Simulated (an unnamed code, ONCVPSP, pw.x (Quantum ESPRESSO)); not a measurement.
# pw.x on bcc Al: one setting changed

Potential: optimised norm-conserving Vanderbilt (ONCV), ONCVPSP 4.0.1.1 (patched build), PBEsol; core [Ne], reference 3s2 3p1; waves: 3s: rc 1.95 bohr, ncon 4, nbas 8, qcut 2.6 1/bohr, 2 projectors, debl 1.3 Ha; 3p: rc 1.95 bohr, ncon 3, nbas 7, qcut 4.1 1/bohr, 2 projectors, debl 1.8 Ha; d scattering state at 0.43 Ha: rc 2.15 bohr, ncon 4, nbas 9, qcut 4.2 1/bohr, 2 projectors, debl 0.5 Ha; local part: polynomial inside 1.45 bohr (lpopt 4, dvloc0 0 Ha); core correction: Teter function fitted to the true core (icmod 2), fcfact 0.45.

The reference run (k-mesh 14³, cutoffs 95/380 Ry, Fermi–Dirac 0.01 Ry, mixing_beta 0.4, conv_thr 1e-9, no spin) gives -0.16 GPa at 16.575 Å³/atom, where all-electron LAPW gives 0.16 GPa. This run, with its own iteration cap, changes electron_maxstep to 4, a wrong or extreme entry chosen on purpose.

```
&control
  calculation='scf', prefix='x', pseudo_dir='./', outdir='./tmp', tstress=.true., disk_io='none'
/
&system
  ibrav=0, nat=1, ntyp=1, ecutwfc=95, ecutrho=380, nbnd=8,
  occupations='smearing', smearing='fd', degauss=0.01
/
&electrons
  conv_thr=1e-09, mixing_beta=0.4, electron_maxstep=4
/
ATOMIC_SPECIES
Al 1.0 Al.UPF
CELL_PARAMETERS angstrom
  -1.60619344 1.60619344 1.60619344
  1.60619344 -1.60619344 1.60619344
  1.60619344 1.60619344 -1.60619344
ATOMIC_POSITIONS crystal
Al 0.0000 0.0000 0.0000
K_POINTS automatic
14 14 14 0 0 0
```

```bash
pw.x < Al.scf.in > Al.scf.out
```

Problem. How does the run end?

Solution. It does not reach self-consistency within its iteration cap.

```
Message from routine setup:
     using ibrav=0 with symmetry is DISCOURAGED, use correct ibrav instead
     lattice parameter (alat)  =       5.2572  a.u.
     unit-cell volume          =     111.8536 (a.u.)^3
     number of electrons       =         3.00
     number of Kohn-Sham states=            8
     kinetic-energy cutoff     =      95.0000  Ry
     charge density cutoff     =     380.0000  Ry
     scf convergence threshold =      1.0E-09
     Exchange-correlation= PBESOL
     number of k points=   104  Fermi-Dirac smearing, width (Ry)=  0.0100
     iteration #  1     ecut=    95.00 Ry     beta= 0.40
     total energy              =      -5.51355078 Ry
     estimated scf accuracy    <       0.00538122 Ry
     iteration #  2     ecut=    95.00 Ry     beta= 0.40
     total energy              =      -5.51273925 Ry
     estimated scf accuracy    <       0.00168468 Ry
     iteration #  3     ecut=    95.00 Ry     beta= 0.40
     total energy              =      -5.51281553 Ry
     estimated scf accuracy    <       0.00000127 Ry
     iteration #  4     ecut=    95.00 Ry     beta= 0.40
     total energy              =      -5.51281733 Ry
     estimated scf accuracy    <       0.00000001 Ry
     convergence NOT achieved after   4 iterations: stopping
     Message from routine punch:
     Nothing written, as per user request (disk_io='none')
```

The run took about 24 s on one core of a shared host (Neoverse-N1, 64 threads, 124 GiB, load 47).

The version of Quantum ESPRESSO was 7.5.
